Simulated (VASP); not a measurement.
# From an unnamed-code input to VASP: Li2S (strained antifluorite)

Unnamed-code input

```yaml
crystal:
  lattice:
    - [-0.0755425616, 2.8452942237, 2.8452942237]
    - [2.8452942237, -0.0755425616, 2.8452942237]
    - [2.769751662, 2.769751662, 0.0]
  atoms:
    - { symbol: S, position: [0.0, 0.0, 0.0] }
    - { symbol: Li, position: [0.252895526, 0.252895526, 0.247104474] }
    - { symbol: Li, position: [0.747104474, 0.747104474, 0.752895526] }
kpoints:
  mp_grid: { grid: [8, 8, 8] }
  band_path:
    path:
      - [0.0, 0.0, 0.0]
      - [0.5, 0.0, 0.5]
      - [0.625, 0.25, 0.625]
      - [0.375, 0.375, 0.75]
      - [0.5, 0.5, 0.5]
      - [0.5, 0.25, 0.75]
      - [0.5, 0.5, 0.0]
    npoints: 1
hamiltonian:
  xc: pbe
scf:
  occupations: { method: fermi_dirac, width: 0.02 }
  n_extra_bands: 4
output:
  forces: true
  stress: true
  eigenvalues: true
```

Translate this input to VASP.



INCAR

```
NELM = 120
LCHARG = .TRUE.
LASPH = .TRUE.
ISIF = 2
ENCUT = 520
LREAL = .FALSE.
PREC = Accurate
NSW = 0
EDIFF = 1E-7
LELF = .TRUE.
SIGMA = 0.02
NBANDS = 13
ISMEAR = -1
GGA = PE
IBRION = -1
LWAVE = .FALSE.
```

KPOINTS

```
KPOINTS created by Atomic Simulation Environment
0
Gamma
8 8 8
0 0 0
```

KPOINTS_OPT

```
special points
7
Reciprocal
0.0000000000 0.0000000000 0.0000000000 1
0.5000000000 0.0000000000 0.5000000000 1
0.6250000000 0.2500000000 0.6250000000 1
0.3750000000 0.3750000000 0.7500000000 1
0.5000000000 0.5000000000 0.5000000000 1
0.5000000000 0.2500000000 0.7500000000 1
0.5000000000 0.5000000000 0.0000000000 1
```

POSCAR

```
S  Li
 1.0000000000000000
    -0.0755425616250000    2.8452942236749998    2.8452942236756638
     2.8452942236749998   -0.0755425616250000    2.8452942236756638
     2.7697516620000000    2.7697516620000000   -0.0000000000486725
 S   Li
   1   2
Cartesian
  0.0000000000000000  0.0000000000000000 -0.0000000000000000
  1.3848758310126450  1.3848758310126450  1.4391243586867906
  4.1546274930373563  4.1546274930373563  4.2514640886158661
```

VASP ran with the recommended PBE PAW datasets (12 valence electrons in the cell). Other inputs would serve too.

|  | unnamed code | VASP |
| --- | --- | --- |
| gap between bands v and c | 3.27 eV | 3.27 eV |
| least direct gap | 4.13 eV | 4.14 eV |
| pressure | 0.4 GPa | 0.3 GPa |

The two codes use different PAW datasets and cutoffs. VASP's cell holds 12 valence electrons and the unnamed code's 12. The unnamed code's stress includes a Pulay correction; VASP's doesn't.

Run time: the PBE single point behind this (3 atoms in its input) took 67 s of wall time on one MPI rank of Intel Xeon Platinum 8488C. Launch command: `mpirun -np 1 vasp_std`. The host was shared with other jobs, which can slow a run.
